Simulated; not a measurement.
## Cr, dhcp: geometry optimisation

Theory: DFT, BLYP, plane waves (420 eV) with PAW, scalar-relativistic. The PAW files were generated under PBE, with cores re-solved for the functional.

k-point mesh 14×14×4, Fermi-Dirac smearing 0.1 eV, no spin polarisation. Cell and atoms relax.

Starting structure:

```yaml
crystal:
  lattice:
    - [2.569259227, 0.0, 0.0]
    - [-1.2846296135, 2.2250437595, 0.0]
    - [0.0, 0.0, 8.3912006354]
  atoms:
    - { symbol: Cr, position: [0.0, 0.0, 0.0] }
    - { symbol: Cr, position: [0.0, 0.0, 0.5] }
    - { symbol: Cr, position: [0.3333333333, 0.6666666667, 0.25] }
    - { symbol: Cr, position: [0.6666666667, 0.3333333333, 0.75] }
hamiltonian:
  xc: blyp
  pseudopotentials:
    kind: paw
    paw:
      Cr: "pseudopotentials/Cr.paw"
basis:
  ecutwfc: 420
  fft_grid_basis: typed
kpoints:
  mp_grid: { grid: [14, 14, 4], shift: [0, 0, 0] }
magnetization:
  spin_polarized: false
scf:
  occupations: { method: fermi_dirac, width: 0.1 }
relax:
  max_steps: 60
  f_tol: 0.01
  cell: {}
output:
  write_density: true
  write_potential: true
  elf: true
  volumetric_format: npy
```

**Question.** What cell does the relaxation end in?

**Answer.** P6_3/mmc with a = 2.520 Å, c = 8.952 Å (c/a = 3.552); 12.31 Å³ per atom against 11.99 at the start (2.7 %).

**Question.** How much energy does the relaxation gain?

**Answer.** 25.9 meV per atom.

Spin polarisation is off here; a magnetic state may lie lower.

Run time: the BLYP relaxation behind this (4 atoms in its input) took 33 s of wall time on 2 threads of Arm Neoverse V1. The host was shared, and the program was a development build.
